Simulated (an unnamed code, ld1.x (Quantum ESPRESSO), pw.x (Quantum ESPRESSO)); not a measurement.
Equation-of-state test of one ultrasoft potential (vanadium)

- Element: vanadium (V)
- Generator: ld1.x (Quantum ESPRESSO) 7.5
- Type: ultrasoft
- Functional: PBE
- Relativity: scalar-relativistic
- Frozen core: [Ne]
- Valence charge: 13
- Reference configuration: 3s2 3p6 3d3 4s2 4p0
- Partial waves: 3s (bound): rcut 1.30, rcutus 1.60 bohr; 4s (bound): rcut 1.30, rcutus 1.60 bohr; 3p (bound): rcut 1.45, rcutus 1.70 bohr; 4p (bound, empty): rcut 1.45, rcutus 1.70 bohr; 3d (bound): rcut 1.25, rcutus 1.65 bohr; 3d channel at 2.6 Ry: rcut 1.25, rcutus 1.65 bohr
- Local potential: all-electron potential smoothed inside 1.35 bohr (lloc = -1)
- Core correction: none
- Augmentation charge: PSQ, inside the norm-conserving radii

Crystal test: sc V in pw.x 7.5, no spin, 13³ k-points, Fermi–Dirac smearing 0.01 Ry, cutoffs 75/600 Ry. The lattice is a test structure that the element need not adopt, and mesh and smearing are coarse.

pw.x input:

```
&control
  calculation='scf', prefix='x', pseudo_dir='./', outdir='./tmp', tstress=.true., disk_io='low'
/
&system
  ibrav=0, nat=1, ntyp=1, ecutwfc=75, ecutrho=600, nbnd=14,
  occupations='smearing', smearing='fd', degauss=0.01
/
&electrons
  conv_thr=1e-09, mixing_beta=0.4, electron_maxstep=70
/
ATOMIC_SPECIES
V 1.0 V.UPF
CELL_PARAMETERS angstrom
  2.44314340 0.00000000 0.00000000
  0.00000000 2.44314340 0.00000000
  0.00000000 0.00000000 2.44314340
ATOMIC_POSITIONS crystal
V 0.0000 0.0000 0.0000
K_POINTS automatic
13 13 13 0 0 0
```

```bash
pw.x < V.scf.in > V.scf.out
```

Question: How does the run end?

Answer: Failed (cdiaghg: S matrix not positive definite). The atomic test gives a lowest overlap eigenvalue of -6.43 in the p channel. The ghost test of this file was not conclusive. Its overlap operator is not positive definite. The log shows:

```
Message from routine setup:
     using ibrav=0 with symmetry is DISCOURAGED, use correct ibrav instead
     lattice parameter (alat)  =       4.6169  a.u.
     unit-cell volume          =      98.4110 (a.u.)^3
     number of electrons       =        13.00
     number of Kohn-Sham states=           14
     kinetic-energy cutoff     =      75.0000  Ry
     charge density cutoff     =     600.0000  Ry
     scf convergence threshold =      1.0E-09
     Exchange-correlation= PBE
     number of k points=    84  Fermi-Dirac smearing, width (Ry)=  0.0100
     Error in routine cdiaghg (25):
     S matrix not positive definite
```
